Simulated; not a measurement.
Computed with DFT PBE, scalar-relativistic, plane waves, PAW. All cells share a 420 eV cutoff and Γ-centred k meshes spaced at most about 0.3 Å⁻¹ (about 0.25 or finer for metals, 2π included). No spin polarisation.

All energies are static (0 K, no zero-point motion).

Two forms of Ga2TeS5 were relaxed alike.

A.

```cif
data_structure
_symmetry_space_group_name_H-M 'P3m1'
_symmetry_Int_Tables_number 156
_cell_length_a 3.7135
_cell_length_b 3.7135
_cell_length_c 16.7978
_cell_angle_alpha 90.000
_cell_angle_beta 90.000
_cell_angle_gamma 120.000
_cell_volume 200.61
loop_
_atom_site_label
_atom_site_type_symbol
_atom_site_symmetry_multiplicity
_atom_site_Wyckoff_symbol
_atom_site_fract_x
_atom_site_fract_y
_atom_site_fract_z
_atom_site_occupancy
Ga1 Ga 1 b 0.33333 0.66667 0.30086 1
Ga2 Ga 1 c 0.66667 0.33333 0.07769 1
Te1 Te 1 b 0.33333 0.66667 0.68856 1
S1 S 1 c 0.66667 0.33333 0.36109 1
S2 S 1 b 0.33333 0.66667 0.16826 1
S3 S 1 a 0.00000 0.00000 0.01094 1
S4 S 1 a 0.00000 0.00000 0.59333 1
S5 S 1 c 0.66667 0.33333 0.78326 1
```

B.

```cif
data_structure
_symmetry_space_group_name_H-M 'I4/m'
_symmetry_Int_Tables_number 87
_cell_length_a 8.0916
_cell_length_b 8.0916
_cell_length_c 5.7286
_cell_angle_alpha 90.000
_cell_angle_beta 90.000
_cell_angle_gamma 90.000
_cell_volume 375.07
loop_
_atom_site_label
_atom_site_type_symbol
_atom_site_symmetry_multiplicity
_atom_site_Wyckoff_symbol
_atom_site_fract_x
_atom_site_fract_y
_atom_site_fract_z
_atom_site_occupancy
Ga1 Ga 4 d 0.00000 0.50000 0.25000 1
Te1 Te 2 a 0.00000 0.00000 0.00000 1
S1 S 8 h 0.18369 0.37297 0.50000 1
S2 S 2 b 0.00000 0.00000 0.50000 1
```

Question: Which would you expect to be lower, and how large is the difference?

Answer: A is lower, by 147 meV/atom. A has space group P3m1 (No. 156), 25.1 Å³/atom and a gap of 0.78 eV on its mesh; B has space group I4/m (No. 87), 23.4 Å³/atom and no gap. Counting S atoms around Ga and Te (those within 1.25 times the shortest such distance or 1.15 times the sum of covalent radii, 1.27 where that leaves under three; a slash parts the counts of unlike sites), A has Ga 4/6, Te 6 and B has Ga 4, Te 6. In A, Ga on its first site is surrounded by 1 S at 2.23 Å and 3 S at 2.37 Å; Te is surrounded by 6 S at 2.67 Å; around S on its first site lie 3 Ga at 2.37 Å; 5 more sites not described. In B, Ga has 4 S at 2.31 Å and 2 Ga at 2.86 Å; around Te lie 6 S at 2.76–2.86 Å; S on a site of symmetry m has 2 Ga at 2.31 Å, 1 Te at 2.76 Å and 1 S at 3.36 Å; 1 more site not described. Both come from invented guesses.

Weakly bound directions are ill-defined at this level, which has no dispersion term (P3m1), and this can change margins and order among such cells. Spin–orbit coupling, which can matter for Te, is left out. Kohn–Sham gaps at this level usually fall short of measured ones. The missing spin–orbit coupling can work the other way here. The zero gap of I4/m may come from the functional, which often closes small gaps. Cells relaxed within their symmetry can be saddle points.
